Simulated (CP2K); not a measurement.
SnGe under changes of volume

One of the cells (24.417 Å³/atom); the others are scaled copies at fixed shape and fractional positions:

```
CELL_PARAMETERS angstrom
4.10277 0.00000 0.00000
2.05139 3.55311 0.00000
2.05139 1.18437 3.34990
ATOMIC_POSITIONS crystal
Sn 0.50000 0.50000 0.50000
Ge 0.00000 0.00000 0.00000
```

The cell was built by a generator and needn't be a form met in nature.

```yaml
Program: CP2K 2026.2
Functional: PBE
Potentials_or_basis: POTENTIAL_UZH Sn GTH-PBE-q4, Ge GTH-PBE-q4; TZVP-MOLOPT-PBE-GTH basis
Density_cutoff: 8163 eV
k_mesh: 8 × 8 × 8
Occupations: fermi-dirac, width 0.05 eV
Spin: no spin polarisation
```

```tsv
volume (Å³/atom)	energy over the lowest point (meV/atom)	pressure (GPa)
22.952	27.62	5.2
23.440	14.23	3.6
23.928	5.48	2.2
24.417	0.89	0.9
24.905	0.00	-0.2
25.393	2.42	-1.3
25.882	?	?
```

Task: What does the run at 25.882 Å³/atom give?

Result: Energy over the lowest point 7.79 meV/atom; pressure -2.2 GPa.

Worked out: A Birch-Murnaghan fit of order 3 (a polynomial in V^(-2/3)) to the other rows has its minimum at 24.78 Å³/atom with B0 = V·E''(V) = 57 GPa and B' = 4.8. It gives 7.80 meV/atom at 25.882 Å³/atom, against the run's 7.79, and -dE/dV = -2.2 GPa, against -2.2.

Energies are extrapolated to zero smearing.

Caveats: the basis of atomic orbitals isn't converged, which shifts pressures, moduli and gaps.

Timing: 7 timed runs behind this (PBE single point; inputs of 2 atoms) took 20 to 24 s of wall time each (median 23 s), on one thread of Arm Neoverse V2. Launch command: `OMP_NUM_THREADS=1 cp2k.psmp -i snge_eos.inp -o snge_eos.out`. The hosts were shared, so the times are rough.
